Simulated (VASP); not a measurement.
# BN: relaxed cell and band gap, by functional

BN, P6_3/mmc (no. 194), 4 atoms in the cell.

| Functional | Volume (Å³/atom) | Change from the starting volume (fraction) | Gap, path and mesh (eV) |
|---|---|---|---|
| LDA | 8.64 | -0.037 | 4.03 |
| LDA (PW92) | 8.63 | -0.037 | 4.04 |
| LDA (VWN5) | 8.62 | -0.038 | 4.04 |
| LDA (Hedin-Lundqvist) | 8.64 | -0.036 | 4.02 |
| LDA (Wigner) | 9.00 | 0.004 | 3.95 |
| Slater exchange only | 9.32 | 0.039 | 3.93 |
| PBE exchange only | 13.07 | 0.458 | 3.75 |
| PBE | 10.95 | 0.221 | 4.49 |
| PBEsol | 9.34 | 0.041 | 4.20 |

Limits: rows 7, 8: without a dispersion term, layers or chains that it would hold together drift apart.

## Input of the first row

INCAR.step1:
```
PREC = Accurate
ENCUT = 600
EDIFF = 1E-7
ISMEAR = 0
SIGMA = 0.02
LREAL = False
LASPH = True
GGA_COMPAT = False
ALGO = Normal
NELM = 150
ISIF = 3
LWAVE = False
LCHARG = False
GGA = CA
IBRION = 2
EDIFFG = -0.005
NSW = 60
KPAR = 2
```

INCAR.step2, as INCAR.step1 but for:
```
- NSW = 60
+ NSW = 40
```

INCAR.step3, as INCAR.step2 but for:
```
- ISIF = 3
- IBRION = 2
- EDIFFG = -0.005
- NSW = 40
+ ISIF = 2
+ NBANDS = 16
```

KPOINTS:
```
k-points
0
Gamma
  9 9 3
```

KPOINTS_OPT:
```
path GMKGALHA,LM,KH
8
line-mode
reciprocal
 0.0000000000  0.0000000000  0.0000000000  G
 0.5000000000  0.0000000000  0.0000000000  M

 0.5000000000  0.0000000000  0.0000000000  M
 0.3333333333  0.3333333333  0.0000000000  K

 0.3333333333  0.3333333333  0.0000000000  K
 0.0000000000  0.0000000000  0.0000000000  G

 0.0000000000  0.0000000000  0.0000000000  G
 0.0000000000  0.0000000000  0.5000000000  A

 0.0000000000  0.0000000000  0.5000000000  A
 0.5000000000  0.0000000000  0.5000000000  L

 0.5000000000  0.0000000000  0.5000000000  L
 0.3333333333  0.3333333333  0.5000000000  H

 0.3333333333  0.3333333333  0.5000000000  H
 0.0000000000  0.0000000000  0.5000000000  A

 0.5000000000  0.0000000000  0.5000000000  L
 0.5000000000  0.0000000000  0.0000000000  M

 0.3333333333  0.3333333333  0.0000000000  K
 0.3333333333  0.3333333333  0.5000000000  H
```

POSCAR.step1:
```
BN
1.0
    2.4982400000      0.0000000000      0.0000000000
   -1.2491200000      2.1635393048      0.0000000000
    0.0000000000      0.0000000000      6.6357000000
N B
2 2
Direct
    0.6666666667      0.3333333333      0.2500000000
    0.3333333333      0.6666666667      0.7500000000
    0.6666666667      0.3333333333      0.7500000000
    0.3333333333      0.6666666667      0.2500000000
```

Commands (each step's output is kept before the next begins):
```
cat potpaw_LDA.64/N/POTCAR potpaw_LDA.64/B/POTCAR > POTCAR
cp INCAR.step1 INCAR
cp POSCAR.step1 POSCAR
mpirun -np 2 vasp_std > vasp.out
cp CONTCAR POSCAR
rm WAVECAR CHG
cp INCAR.step2 INCAR
mpirun -np 2 vasp_std > vasp.out
cp CONTCAR POSCAR
rm WAVECAR CHG
cp INCAR.step3 INCAR
mpirun -np 2 vasp_std > vasp.out
```

Changes of the last row against the first:
```
(all steps)
- GGA = CA
+ GGA = PS
- cat potpaw_LDA.64/N/POTCAR potpaw_LDA.64/B/POTCAR > POTCAR
+ cat potpaw_PBE.64/N/POTCAR potpaw_PBE.64/B/POTCAR > POTCAR
```

VASP 6.6.1 took 56 s on 2 cores (Intel Xeon Platinum 8259CL @ 2.50GHz (Skylake/Cascade Lake)), a shared host.
